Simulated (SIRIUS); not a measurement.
AlCl in SIRIUS: the effect of functional

The system is AlCl.

```
CELL_PARAMETERS angstrom
0.00000 2.84863 2.84863
2.84863 0.00000 2.84863
2.84863 2.84863 0.00000
ATOMIC_POSITIONS crystal
Al 0.50000 0.50000 0.50000
Cl 0.00000 0.00000 0.00000
```

The cell was built by a generator and needn't be a form met in nature.

Alike in all runs:

```yaml
Program: SIRIUS 7.10.0
Task: single point
Potentials_or_basis: PseudoDojo 0.4.1 PBE standard (scalar relativistic)
Cutoff: 807 eV
Density_cutoff: 3227 eV
k_mesh: 8 × 8 × 8
Occupations: fermi-dirac, width 0.05 eV
Spin: no spin polarisation
```

```tsv
functional	gap on the mesh (eV)	pressure (GPa)
LDA	0.72	2.7
PBEsol	0.70	3.4
RPBE	0.41	7.0
revPBE	0.44	6.6
BLYP	0.29	9.5
PW91	?	?
AM05	0.63	3.9
SG4	0.73	2.6
APBE	0.47	6.4
SOGGA	0.73	2.4
```

Q: What does the run with functional PW91 give?

A: gap on the mesh 0.53 eV; pressure 5.7 GPa.

Caveats: the potentials were made for another functional, which shifts forces and pressure; the potentials were made for a functional far from this one (some runs).

A k mesh can miss the band edges.

Runs at the PBE level aren't shown here.

Time and hardware: 10 timed runs behind this (inputs of 2 atoms) took 15 to 16 s of wall time each (median 16 s), on one thread of Arm Neoverse V2. For example: PBEsol single point, 15 s; AM05 single point, 16 s; BLYP single point, 16 s; RPBE single point, 16 s. This isn't a like-for-like benchmark. The hosts were shared, so the times are rough.
